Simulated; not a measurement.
The calculation used DFT PBE, scalar-relativistic, plane waves, PAW. All cells share a 420 eV cutoff and Γ-centred k meshes spaced at most about 0.3 Å⁻¹ (about 0.25 or finer for metals, 2π included). No spin polarisation.

Each guess is relaxed in cell and atoms at zero pressure, on a coarse mesh first where it starts far from rest and then on a converged one. The steps can't lower the symmetry of the start, but it can rise. Energies are static (0 K, no zero-point motion).

Two unrelaxed guesses for Lu2ScN3:

A.

```xyz
6
Lattice="2.3270 -5.1662 0.0000 2.3270 5.1662 0.0000 0.0000 0.0000 3.6372" Properties=species:S:1:pos:R:3 pbc="T T T"
Lu    2.3270   -1.6145    1.8186
Lu    2.3270    1.6145    1.8186
Sc    0.0000    0.0000    0.0000
N     2.3270    3.6388    1.8186
N     2.3270   -3.6388    1.8186
N     2.3270    0.0000    0.0000
```

B.

```xyz
6
Lattice="4.2737 0.0000 0.0000 -2.1368 3.7011 0.0000 0.0000 0.0000 6.8299" Properties=species:S:1:pos:R:3 pbc="T T T"
Lu    0.0000    2.4674    1.7299
Lu    2.1369    1.2337    5.1000
Sc    0.0000    0.0000    0.0000
N     0.0000    2.4674    4.4189
N     2.1369    1.2337    2.4109
N     0.0000    0.0000    3.4149
```

Question: Where do they end, and which end is lower?

Answer: B ends lower, by 225 meV/atom. A: Cmmm at 14.6 Å³/atom → Cmmm at 14.2 Å³/atom; B: P-3m1 at 18.0 Å³/atom → P-3m1 at 12.8 Å³/atom. Counting N atoms around Lu and Sc (those within 1.25 times the shortest such distance or 1.15 times the sum of covalent radii, 1.27 where that leaves under three), the end of A has Lu 5, Sc 6 and the end of B has Lu 6, Sc 6. End of A. Conventional cell: a = 4.623 Å, b = 10.625 Å, c = 3.460 Å. Around Lu lie 5 N at 2.23–2.33 Å, 3 Lu at 3.11–3.19 Å and 4 Sc at 3.28 Å; Sc has 6 N at 2.31 Å and 8 Lu at 3.28 Å; N on a site of symmetry m2m is surrounded by 3 Lu at 2.23–2.31 Å and 2 Sc at 2.31 Å; 1 more site not described. End of B. Conventional cell: a = 3.311 Å, c = 8.102 Å. Around Lu lie 6 N at 2.36 Å and 3 Sc at 3.28 Å; Sc is surrounded by 6 N at 2.30 Å and 6 Lu at 3.28 Å; around N on a site of symmetry 3m lie 3 Sc at 2.30 Å and 3 Lu at 2.36 Å; 1 more site not described.

Ends held by symmetry can be saddle points.
